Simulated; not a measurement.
# TiP (F-43m): convergence with scf convergence dr2 threshold

Aim: find how far scf convergence dr2 threshold must go before the results for TiP settle, at PBE+U. This setting moves, with any that are tied to it; all else stays.

All numbers are computed with an electronic-structure code; they aren't measurements. Logs are shortened: lines on timing, memory, paths and dates and some standing lists are left out, and cuts for length are marked.

## (1) The structure

It takes space group F-43m (No. 216, cubic). Conventional cell: a = 5.551 Å, b = 5.551 Å, c = 5.551 Å, α = 90.00°, β = 90.00°, γ = 90.00°. Ti (site symmetry -43m) has 4 P at 2.40 Å as nearest neighbours. P (site symmetry -43m) is surrounded by 4 Ti at 2.40 Å.

The cell was built by a generator and needn't be a form met in nature.

## (2) With scf convergence dr2 threshold 0.01

Contents of input.yaml:

```yaml
crystal:
  lattice:
    - [0.0, 2.7753, 2.7753]
    - [2.7753, 0.0, 2.7753]
    - [2.7753, 2.7753, 0.0]
  atoms:
    - { symbol: Ti, position: [0.5, 0.5, 0.5] }
    - { symbol: P, position: [0.25, 0.25, 0.25] }
hamiltonian:
  xc: pbe
  pseudopotentials: { kind: paw }
  hubbard: { sites: [{ species: Ti, l: d, u_eff: 6.0 }] }
kpoints:
  mp_grid: { grid: [7, 7, 7] }
scf:
  occupations: { method: cold, width: 0.1 }
  convergence: { dr2_threshold: 0.01 }
output:
  forces: true
  stress: true
  eigenvalues: true
```

Potentials or basis: built-in PAW.

Started as:

```console
$ dft run input.yaml --threads 2 --pin off --max-ram 5632MiB --backend cpu --events-out ev --progress --plain --runs-dir out
```

Log:

```text
Warning: scf.convergence.dr2_threshold = 1e-2 eV is looser than this run's default, which is 1e-7 eV or tighter. The error in the forces grows as the threshold's square root, so leave the key out unless less accurate forces are enough
Warning: output.stress: scf.convergence.dr2_threshold = 1e-2 eV is looser than the 2e-10 eV advised for a printed stress (1e-10 eV for each atom of the cell: 2). What an SCF threshold leaves in a stress goes as its square root, and in the free energy as the threshold itself, and one threshold admits the most on a small cell: of the crystals measured, under no hybrid functional and no lock of the moments, on runs that ended without the residual-converged pass, on stresses that held no estimate of that error, the worst erred by over 100 MPa in a component at 1e-7 eV an atom and by under 5 at 1e-10. Set scf.convergence.dr2_threshold to 2e-10 eV or tighter. The threshold is an SCF's pass mark: one that does not reach it within its budget of iterations ends unconverged, or closes short of it on a stop that the run arms, and scf.convergence.dr2_threshold's page says what that costs each kind of run
Warning: RAYON_NUM_THREADS=2 ignored (pool sized by the plan → 2); use --threads N
Ti: projections on atomic orbitals take those of the free atom [Ne] 3s2 3p6 3d2 4s2, of charge +0.00 (hamiltonian.pseudopotentials.projection_atoms); the dataset's partial waves leave at most 4.1e-7 of an orbital's norm unspanned inside its sphere
P: projections on atomic orbitals take those of the free atom [Ne] 3s2 3p3, of charge +0.00 (hamiltonian.pseudopotentials.projection_atoms); the dataset's partial waves leave at most 1.0e-7 of an orbital's norm unspanned inside its sphere
Engine: dft, aarch64-unknown-linux-gnu
Pseudopotentials: kind: paw
Pseudopotential: Ti, paw, valence charge 12, recommended cutoff 420 eV (normal), Ti.paw
Pseudopotential: P, paw, valence charge 5, recommended cutoff 420 eV (normal), P.paw
Functional definition: PBE
  parameter kappa = 0.804
  parameter beta = 0.06672455060314922
  exchange = pbe_x(kappa = kappa, mu = beta*pi^2/3)
  correlation = pbe_c(beta = beta)
Crystal: 2 atoms, lattice volume = 42.752 Å³
Basis set: ecut = 420 eV, 869 PW (Γ), exchange–correlation on 54×54×54 points (8 copies of the dense FFT grid, shifted against one another)
Bands: 13, of which v1, the nominal top of the filled ones, is band 9 counted from 1 (8 counted from 0)
Symmetry: 24 space group operations
Space group: F-43m (ITA 216), of the structure as read, at distance tolerance 3.5e-5 Å
k-points: 20 of 343 (time reversal used)
Non-local potential: Ti, projectors of the file, l = 0: 3, l = 1: 2, l = 2: 3, l = 3: 1
Non-local potential: P, projectors of the file, l = 0: 2, l = 1: 2, l = 2: 2
PAW form: soft (Blöchl's): semilocal exchange-correlation on the pseudo side does not see the compensation charge
PAW one-centre angular grid: Ti, 590 points (default); XC on 64 Gauss nodes
[... 15 lines left out ...]
Free energy (F): -3251.047458 eV
Harris-Foulkes:  -3251.047249 eV  (|F-HF|=2.08e-4)
Internal energy: -3251.051719 eV  (E = F + TS)
E sigma→0 (E₀):  -3251.048878 eV
Entropy (-TS):   0.004261 eV (2.130 meV/atom)
Fermi energy:    8.542816 eV
--- Per-component energies (eV) ---
  E_band       = -220.907192
  E_kinetic    = 341.795850
  E_local      = -1221.762786  (includes V_loc(G=0)·N_el)
  E_nonlocal   = 41.660624
  E_hartree    = 487.460739
  E_xc         = -159.086450
  E_vxc        = -182.717997  (∫ρ·V_xc dr)
  E_hubbard    = 4.947677  (on-site DFT+U / exact-exchange correction)
  E_vhub       = 2.226852  (the Hubbard potential's part of the band-sum identity)
  E_paw        = -1616.175510  (= ΣΔE_a)
  E_vpaw       = -176.867373  (= ΣTr[D̂ρ^β])
  E_aug_tail   = 0.000121  (compensation charges beyond the density's cutoff)
  E_ewald      = -1129.891983
  E_smearing   = 0.004261  (= −TS)
  E_closure    = 0.000000  (closes the sum)
  Σ components = -3251.047458   (vs F -3251.047458, Δ=0.00e0)
--- Forces (eV/Å), atoms counted from 1 ---
  atom   1  Ti    -0.00000000     0.00000000     0.00000000
  atom   2  P     -0.00000000     0.00000000     0.00000000
  max |Σ_I F_I| component: 2.31e-16 eV/Å
--- Stress (GPa, compression-positive) ---
        5.749176      -0.000000      -0.000000
        0.000000       5.749176      -0.000000
       -0.000000      -0.000000       5.749176
  P = ⅓ Tr σ = 5.7492 GPa (57.492 kbar)
--- Band table (eV; the first three rows and the last of 20) ---
  k-point 0: bands = ["-50.0827", "-26.2975", "-26.2975", "-26.2975", "-2.9049", "5.5894", "5.5894", "5.5894", "10.6757", "10.6757", "11.6821", "12.8954", "12.8954"]
  k-point 1: bands = ["-50.0822", "-26.3043", "-26.2986", "-26.2986", "-2.7153", "5.2324", "5.6694", "5.6694", "10.5293", "10.5293", "11.5323", "12.7056", "12.7056"]
  k-point 2: bands = ["-50.0810", "-26.3193", "-26.3008", "-26.3008", "-2.2388", "4.5205", "5.8531", "5.8531", "10.1688", "10.3359", "10.3359", "12.1801", "12.1801"]
  k-point 19: bands = ["-50.0797", "-26.3255", "-26.3179", "-26.3091", "-1.3432", "4.9263", "5.1616", "6.1749", "7.8059", "9.0915", "9.7930", "11.1945", "11.7901"]
Occupation matrices written to <dir>
```

occupation_matrices:

```text
# The occupation matrices of the corrected shells as a run of the program 0.0.0 ended. An entry of
# hamiltonian.hubbard.sites starts from them by `starting_ns: <path of this file>`, where that key's refused
# combinations let it.
# Free energy -3251.047458 eV.
# projection_atom_Ti: [Ne] 3s2 3p6 3d2 4s2
# projection_atom_P: [Ne] 3s2 3p3
format: dft-occupation-matrices/1
state: converged
spin: unpolarized
projectors: all-electron-ortho-atomic
projection_frame: null
lattice: # Å
  - [0.0, 2.7753, 2.7753]
  - [2.7753, 0.0, 2.7753]
  - [2.7753, 2.7753, 0.0]
atoms: # fractions of the lattice vectors
  - {symbol: Ti, position: [0.5, 0.5, 0.5]}
  - {symbol: P, position: [0.25, 0.25, 0.25]}
sites: # a site counts the atoms from 0
  - {site: 0, l: d, shell: 3, starting_ns: [{spin: up, occupation_matrix: site0_d}]} # 2.567 electrons, filled orbitals 0
occupation_matrices: # on the real harmonics m = 0, +1, -1, ... of the Cartesian axes; of spinors up first
  site0_d:
    matrix:
      - [0.0596221701542846, -1.5178830414797062e-18, -1.0842021724855044e-19, 2.168404344971009e-18, -1.734723475976807e-18]
      - [-1.4094628242311558e-18, 0.3881639469062003, -1.6263032587282567e-18, 0.0, 2.9002408113987244e-18]
      - [2.168404344971009e-19, -1.5178830414797062e-18, 0.3881639469062003, -4.336808689942018e-19, -6.505213034913027e-19]
      - [3.2526065174565133e-18, -1.3010426069826053e-18, -3.903127820947816e-18, 0.05962217015428461, 9.75781955236954e-19]
      - [-1.734723475976807e-18, 2.4665599424045226e-18, -6.505213034913027e-19, 8.673617379884035e-19, 0.38816394690620026]
```

Run time: 1 s. Hardware: 2 threads of Arm Neoverse V2, shared host; peak memory 0.28 GiB.

Results:

```yaml
Free_energy: -3251.0475 eV
Pressure: 5.7 GPa
Band_gap_on_the_k_mesh: none (metal or under the smearing width)
```

## (3) With scf convergence dr2 threshold 0.001

Changes to input.yaml since step 2:

```diff
@@ -16,3 +16,3 @@
   occupations: { method: cold, width: 0.1 }
-  convergence: { dr2_threshold: 0.01 }
+  convergence: { dr2_threshold: 0.001 }
 output:
```

Potentials or basis: built-in PAW.

Started as:

```console
$ dft run input.yaml --threads 2 --pin off --max-ram 5632MiB --backend cpu --events-out ev --progress --plain --runs-dir out
```

It took 1.1 s on 2 threads of Arm Neoverse V2, shared host; peak memory 0.28 GiB.

What came out:

| Property | Result |
| --- | --- |
| Free energy | -3251.0475 eV |
| Pressure | 5.8 GPa |
| Band gap on the k mesh | none (metal or under the smearing width) |

## (4) With scf convergence dr2 threshold 0.0001

Changes to input.yaml since step 3:

```diff
@@ -16,3 +16,3 @@
   occupations: { method: cold, width: 0.1 }
-  convergence: { dr2_threshold: 0.001 }
+  convergence: { dr2_threshold: 0.0001 }
 output:
```

Started as:

```console
$ dft run input.yaml --threads 2 --pin off --max-ram 5632MiB --backend cpu --events-out ev --progress --plain --runs-dir out
```

Run time: 1.1 s. Hardware: 2 threads of Arm Neoverse V2, shared host; peak memory 0.28 GiB.

What came out:

```
Free energy            : -3251.0475 eV
Pressure               : 5.8 GPa
Band gap on the k mesh : none (metal or under the smearing width)
```

## (5) With scf convergence dr2 threshold 1e-05

Changes to input.yaml since step 4:

```diff
@@ -16,3 +16,3 @@
   occupations: { method: cold, width: 0.1 }
-  convergence: { dr2_threshold: 0.0001 }
+  convergence: { dr2_threshold: 1.0e-05 }
 output:
```

Started as:

```console
$ dft run input.yaml --threads 2 --pin off --max-ram 5632MiB --backend cpu --events-out ev --progress --plain --runs-dir out
```

Wall time 1.1 s (2 threads of Arm Neoverse V2, shared host); peak memory 0.29 GiB.

Results:

```
Free energy            : -3251.0475 eV
Pressure               : 5.8 GPa
Band gap on the k mesh : none (metal or under the smearing width)
```

## (6) With scf convergence dr2 threshold 1e-06

Changes to input.yaml since step 5:

```diff
@@ -16,3 +16,3 @@
   occupations: { method: cold, width: 0.1 }
-  convergence: { dr2_threshold: 1.0e-05 }
+  convergence: { dr2_threshold: 1.0e-06 }
 output:
```

Potentials or basis: built-in PAW.

Started as:

```console
$ dft run input.yaml --threads 2 --pin off --max-ram 5632MiB --backend cpu --events-out ev --progress --plain --runs-dir out
```

It took 1.1 s on 2 threads of Arm Neoverse V2, shared host; peak memory 0.28 GiB.

It converged, with:

- Free energy: -3251.0475 eV
- Pressure: 5.8 GPa
- Band gap on the k mesh: none (metal or under the smearing width)

## (7) With scf convergence dr2 threshold 1e-07

Changes to input.yaml since step 6:

```diff
@@ -16,3 +16,3 @@
   occupations: { method: cold, width: 0.1 }
-  convergence: { dr2_threshold: 1.0e-06 }
+  convergence: { dr2_threshold: 1.0e-07 }
 output:
```

Started as:

```console
$ dft run input.yaml --threads 2 --pin off --max-ram 5632MiB --backend cpu --events-out ev --progress --plain --runs-dir out
```

Run time: 1.1 s. Hardware: 2 threads of Arm Neoverse V2, shared host; peak memory 0.28 GiB.

It converged, with:

```
Free energy            : -3251.0475 eV
Pressure               : 5.8 GPa
Band gap on the k mesh : none (metal or under the smearing width)
```

## (8) With scf convergence dr2 threshold 1e-09

Changes to input.yaml since step 7:

```diff
@@ -16,3 +16,3 @@
   occupations: { method: cold, width: 0.1 }
-  convergence: { dr2_threshold: 1.0e-07 }
+  convergence: { dr2_threshold: 1.0e-09 }
 output:
```

Started as:

```console
$ dft run input.yaml --threads 2 --pin off --max-ram 5632MiB --backend cpu --events-out ev --progress --plain --runs-dir out
```

It took 1.2 s on 2 threads of Arm Neoverse V2, shared host; peak memory 0.28 GiB.

Results (log left out):

```
Free energy            : -3251.0475 eV
Pressure               : 5.8 GPa
Band gap on the k mesh : none (metal or under the smearing width)
```

## (9) With scf convergence dr2 threshold 1e-11

Changes to input.yaml since step 8:

```diff
@@ -16,3 +16,3 @@
   occupations: { method: cold, width: 0.1 }
-  convergence: { dr2_threshold: 1.0e-09 }
+  convergence: { dr2_threshold: 1.0e-11 }
 output:
```

Potentials or basis: built-in PAW.

Started as:

```console
$ dft run input.yaml --threads 2 --pin off --max-ram 5632MiB --backend cpu --events-out ev --progress --plain --runs-dir out
```

Run time: 1.2 s. Hardware: 2 threads of Arm Neoverse V2, shared host; peak memory 0.29 GiB.

Results (log left out):

- Free energy: -3251.0475 eV
- Pressure: 5.8 GPa
- Band gap on the k mesh: none (metal or under the smearing width)

## (10) Summary

| scf convergence dr2 threshold | energy less the tightest run, at zero smearing (meV/atom) | pressure (GPa) | SCF cycles | CPU time (s) | peak memory (GiB) |
| --- | --- | --- | --- | --- | --- |
| 0.01 | 0.02 | 5.75 | 6 | 1.9 | 0.28 |
| 0.001 | 0.03 | 5.85 | 7 | 1.9 | 0.28 |
| 0.0001 | 0.00 | 5.84 | 8 | 2.1 | 0.28 |
| 1e-05 | 0.00 | 5.84 | 8 | 2.1 | 0.29 |
| 1e-06 | 0.00 | 5.83 | 9 | 2 | 0.28 |
| 1e-07 | 0.00 | 5.83 | 10 | 2.1 | 0.28 |
| 1e-09 | 0.00 | 5.83 | 11 | 2.3 | 0.28 |
| 1e-11 | 0.00 | 5.83 | 13 | 2.3 | 0.29 |

Against the tightest run, the energy stays within 1 meV/atom from 0.01 on; the pressure stays within 0.1 GPa from 0.01 on. The tightest run that finished is the yardstick and may itself not be fully converged.

Caveats: U without spin polarisation on a metal has little footing; the U is typed as a test and isn't derived for this compound.
